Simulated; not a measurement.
**LaSi₂ (ThSi2-type structure)**

Method: PBE with spin–orbit coupling; two-component spinors; PAW, 420 eV, Γ-centred 10×10×10 mesh, 0.05 eV Gaussian smearing. The datasets are the program's generated set soft_2.

```yaml
crystal:
  lattice:
    - [-2.16586, 2.16586, 6.95782]
    - [2.16586, -2.16586, 6.95782]
    - [2.16586, 2.16586, -6.95782]
  atoms:
    - { symbol: La, position: [0.00000, 0.00000, 0.00000] }
    - { symbol: La, position: [0.75000, 0.25000, 0.50000] }
    - { symbol: Si, position: [0.41515, 0.41515, 0.00000] }
    - { symbol: Si, position: [0.16515, 0.66515, 0.50000] }
    - { symbol: Si, position: [0.33485, 0.83485, 0.50000] }
    - { symbol: Si, position: [0.58485, 0.58485, 0.00000] }
```

The compound is reported in the structure type of the start.

Cell and atoms are those of this level's equilibrium.

The cell has space group I4_1/amd (read at 0.01 Å). In it the stress is -0.04, -0.04, -0.06, 0.00, 0.00, 0.00 GPa and the largest force component 0.000 eV/Å. Each change below starts from this cell, without further relaxation. Stress is in GPa, positive in compression, in the order xx, yy, zz, yz, xz, xy; energies are counted from the cell above and are free energies with the smearing's entropy, which match forces and stress in a metal.

**Question.** What happens when atom 6 (Si) is moved by 0.12 Å along z?

**Answer.** The energy changes by 67.7 meV per cell, and the force on it along the shift is -1.073 eV/Å (−F/u = 8.94 eV/Å²). Stress: -0.14, 0.73, -0.34, 0.00, 0.00, 0.00.
```tsv
atom	Fx (eV/Å)	Fy	Fz
La1	0.000	0.000	0.055
La2	0.000	0.000	0.247
Si3	0.000	0.000	0.471
Si4	0.000	0.000	0.223
Si5	0.000	0.000	0.077
Si6	0.000	0.000	-1.073
```
In a harmonic crystal the energy would rise by −½F·u = ½ × 8.94 × 0.12² eV = 64.4 meV, close to the run's value; the rest is anharmonic or numerical.

**Question.** A single strain component, atoms carried along, gave the stress 0.12, 0.12, -0.07, 0.00, 0.00, -1.38. Which component, and about how large?

**Answer.** An engineering strain of 3 % in xy; the energy changes by 16.8 meV per cell.

The response to the displaced atom follows the three-connected silicon network. Moving Si6 along z stretches its bond to Si3, which is pulled after it with 0.471 eV/Å, and shortens the two slanted bonds to images of Si4, which is pushed ahead. The stress has the same origin: the squeezed bonds lie in the yz plane and give the compressive 0.73 GPa in yy, while the stretched bond leaves zz in tension. La2 also takes up a sizeable force, so the lanthanum sublattice is no mere spectator to the covalent framework.

The xy shear tests something else. To first order it changes neither the Si–Si bond lengths nor the angles within each trigonal unit, but twists neighbouring units about the bonds along z. The resistance therefore probably comes from torsion of the π system and from La–Si contacts. Symmetry allows no linear internal relaxation under this shear, so holding the atoms fixed does not inflate the stiffness. Because the displacement repeats in every cell, it says nothing about zone-boundary phonons.

Timing: 3 timed runs behind this (inputs of 6 atoms) took 43 s to 2.5 min of wall time each, on 4 threads of Intel Xeon 6975P-C (Granite Rapids). Launch command: `dft run input.yaml --threads 4 --pin off --max-ram 8192MiB --backend cpu --events-out ev --progress --plain --runs-dir out`. The hosts were shared with other jobs. The program was a development build.
